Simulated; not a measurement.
# MoOS: the cell at several levels of theory

Cell and atoms of MoOS as a Janus 2H monolayer are relaxed in turn with PBE, r2SCAN, PBEsol, LDA and HSE06. This is a trial cell built on a prototype, not taken from a measured structure, and it needn't be the compound's ground state.

The runs shown are made with an electronic-structure code. PAW datasets, plane waves, zero pressure. All values are calculated for a non-magnetic cell, which may be hypothetical.

**1. The cell**

The sheet's in-plane cell has a = 3.151 Å, b = 3.151 Å (γ = 120.0°), and its outermost atoms lie 3.08 Å apart along the normal. Near Mo stand 3 S at 2.38 Å and 3 O at 2.38 Å; near O stand 3 Mo at 2.38 Å; near S stand 3 Mo at 2.38 Å.

Structure file:

```
CELL_PARAMETERS angstrom
3.15061 0.00000 0.00000
-1.57530 2.72851 0.00000
0.00000 0.00000 18.00000
ATOMIC_POSITIONS crystal
Mo 0.33333 0.66667 0.50000
O 0.66667 0.33333 0.58545
S 0.66667 0.33333 0.41455
```
Periodic in the plane only; c spans the vacuum.

**2. Relaxation with PBE**

input.yaml

```yaml
crystal:
  lattice:
    - [3.15060965, 0.0, 0.0]
    - [-1.575304825, 2.7285079943, 0.0]
    - [0.0, 0.0, 18.0]
  atoms:
    - { symbol: Mo, position: [0.3333333333, 0.6666666667, 0.5] }
    - { symbol: O, position: [0.6666666667, 0.3333333333, 0.5854496056] }
    - { symbol: S, position: [0.6666666667, 0.3333333333, 0.4145503944] }
  periodic: [true, true, false]
kpoints:
  mp_grid: { grid: [12, 12, 1] }
hamiltonian:
  xc: pbe
scf:
  occupations: { method: fermi_dirac, width: 0.02 }
relax:
  f_tol: 0.005
  cell: {}
output:
  write_density: true
  write_potential: true
  elf: true
  volumetric_format: npy
```

The run is started by

```console
$ dft run input.yaml --threads 4 --pin off --max-ram 5529MiB --backend cpu --events-out ev --progress --plain --runs-dir out
```

Further steps of the session: Relaxation with r2SCAN; PBEsol: cell and atoms; Relaxation with LDA; HSE06: cell and atoms.

What does the calculation give? Wanted: for each run, a; area; SCF geometries.

**Answer**, as computed:

```
 level  a (Å)  area (Å²/atom)  SCF geometries
   PBE  3.000           2.598              11
r2SCAN  2.991           2.582               5
PBEsol  2.964           2.536               7
   LDA  2.946           2.506               7
 HSE06  2.967           2.540               5
```

In words: The first relaxation changed the area by -9.3 % from the start. The area runs from LDA (least) to PBE (most), a spread of 3.7 %, or 1.8 % in length if all axes shared it alike. The meshes differ: PBE 12×12×1, r2SCAN 12×12×1, PBEsol 12×12×1, LDA 12×12×1, HSE06 6×6×1.

Wall-clock times with 3 atoms in the input: LDA relaxation, 14 s; PBEsol relaxation, 16 s; r2SCAN relaxation, 26 s; PBE relaxation, 36 s; HSE06 relaxation, 2.8 min. They ran on 4 threads of AMD EPYC 7R43 (Zen 3) or Intel Xeon Platinum 8259CL (Skylake/Cascade Lake). The times give a sense of scale, and aren't a controlled comparison. The hosts were shared with other jobs. The program was a development build.
